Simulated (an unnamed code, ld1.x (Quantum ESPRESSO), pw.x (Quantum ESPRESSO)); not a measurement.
**neodymium: does the PAW potential hold in the solid?**

| Item | Value |
| --- | --- |
| Element | neodymium |
| Generator | ld1.x (Quantum ESPRESSO) 7.5 |
| Type | PAW |
| Functional | PBE |
| Relativity | scalar-relativistic |
| Frozen core | [Kr] 4d10 |
| Valence charge | 14 |
| Reference configuration | 4f4 5s2 5p6 5d0 6s2 6p0 |
| Partial waves | 5s (bound): rcut 1.90, rcutus 2.35 bohr; 6s (bound): rcut 1.90, rcutus 2.35 bohr; 5p (bound): rcut 2.35, rcutus 2.95 bohr; 6p (bound, empty): rcut 2.35, rcutus 2.95 bohr; 5d (bound, empty): rcut 2.20, rcutus 2.45 bohr; 5d channel at 0.25 Ry: rcut 2.20, rcutus 2.45 bohr; 4f (bound): rcut 1.70, rcutus 1.90 bohr; 4f channel at 0.9 Ry: rcut 1.70, rcutus 1.90 bohr |
| Local potential | all-electron potential smoothed inside 2.00 bohr (lloc = -1) |
| Core correction | a·sin(br)/r model core, default radius (core density twice the valence density) |
| Augmentation charge | BESSEL, radius 1.55 bohr |

Crystal test: fcc Nd in pw.x 7.5, no spin, 12³ k-points, Fermi–Dirac smearing 0.01 Ry, cutoffs 75/600 Ry. The lattice is a test structure that the element need not adopt, and mesh and smearing are coarse. Spin polarisation and strong correlation are left out, which matters for this element.

pw.x input:

```
&control
  calculation='scf', prefix='x', pseudo_dir='./', outdir='./tmp', tstress=.true., disk_io='none'
/
&system
  ibrav=0, nat=1, ntyp=1, ecutwfc=75, ecutrho=600, nbnd=15,
  occupations='smearing', smearing='fd', degauss=0.01
/
&electrons
  conv_thr=1e-09, mixing_beta=0.4, electron_maxstep=70
/
ATOMIC_SPECIES
Nd 1.0 Nd.UPF
CELL_PARAMETERS angstrom
  0.00000000 2.29845517 2.29845517
  2.29845517 0.00000000 2.29845517
  2.29845517 2.29845517 0.00000000
ATOMIC_POSITIONS crystal
Nd 0.0000 0.0000 0.0000
K_POINTS automatic
12 12 12 0 0 0
```

```bash
pw.x < Nd.scf.in > Nd.scf.out
```

**Question.** How does the run end?

**Answer.** Failed (cdiaghg: S matrix not positive definite). The atomic test gives a lowest overlap eigenvalue of -0.24 in the p channel. The ghost test of this file was not conclusive. Its overlap operator is not positive definite. Atomic configuration tests: test run stopped at test 3 of 7 (negative rho). The log shows:

```
Message from routine setup:
     using ibrav=0 with symmetry is DISCOURAGED, use correct ibrav instead
     lattice parameter (alat)  =       6.1426  a.u.
     unit-cell volume          =     163.8833 (a.u.)^3
     number of electrons       =        14.00
     number of Kohn-Sham states=           15
     kinetic-energy cutoff     =      75.0000  Ry
     charge density cutoff     =     600.0000  Ry
     scf convergence threshold =      1.0E-09
     Exchange-correlation= SLA  PW   PBX  PBC
     number of k points=    72  Fermi-Dirac smearing, width (Ry)=  0.0100
     iteration #  1     ecut=    75.00 Ry     beta= 0.40
     Error in routine cdiaghg (46):
     S matrix not positive definite
```
